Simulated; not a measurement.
The calculation used an electronic-structure code, DFT PBE, scalar-relativistic, plane waves, PAW. All cells share a 420 eV cutoff and Γ-centred k meshes spaced at most about 0.3 Å⁻¹ (about 0.25 or finer for metals, 2π included). Collinear spin in cells that started with moments and kept them past the coarse steps, no spin elsewhere.

All energies are static (0 K, no zero-point motion). All come from trial cells, and lower structures may exist.

Question: Order these relaxed structures of VTe4Mo by energy, lowest first, with the energy over the lowest of them.
A.

Space group P-3m1 (No. 164). a = 3.558 Å, b = 3.558 Å, c = 15.297 Å, α = 90.00°, β = 90.00°, γ = 120.00°
| atom | site | symmetry | x | y | z |
| --- | --- | --- | --- | --- | --- |
| V | 1a | -3m. | 0.0000 | 0.0000 | 0.0000 |
| Te | 2d | 3m. | 0.6667 | 0.3333 | 0.3800 |
| Te | 2d | 3m. | 0.6667 | 0.3333 | 0.8857 |
| Mo | 1b | -3m. | 0.0000 | 0.0000 | 0.5000 |

B.

Space group P-6m2 (No. 187). a = 3.578 Å, b = 3.578 Å, c = 17.139 Å, α = 90.00°, β = 90.00°, γ = 120.00°
```csv
atom,site,symmetry,x,y,z
V,1b,-6m2,0.0000,0.0000,0.5000
Te,2h,3m.,0.3333,0.6667,0.3974
Te,2h,3m.,0.3333,0.6667,0.8950
Mo,1a,-6m2,0.0000,0.0000,0.0000
```

Answer: B (0 meV/atom), A (85 meV/atom). Forms: B P-6m2, moments up to 1.0 μB; A P-3m1, moments up to 0.8 μB. Counting Te atoms around Mo and V (those within 1.25 times the shortest such distance or 1.15 times the sum of covalent radii): B has V 6, Mo 6; A has V 6, Mo 6.

Weakly bound directions are ill-defined at this level, which has no dispersion term (P-6m2, P-3m1), and this can change margins and order among such cells. These runs have no spin–orbit coupling, which can matter for Te. The magnetic state reached may not be the lowest. Cells relaxed within their symmetry can be saddle points. Some candidate types were left out of the draw beforehand, so a known form may be missing.

Run times: of two of the runs behind this (PBE cell relaxation; inputs of 6 atoms), the shorter took 15 min of wall time and the longer 17 min, on one thread of AMD EPYC 7R43 (Zen 3). Launch command: `dft run input.yaml --threads 1 --pin off --max-ram 2560MiB --backend cpu --events-out ev --progress --plain --runs-dir out`. The hosts were shared, so the times are rough. The program was a development build.
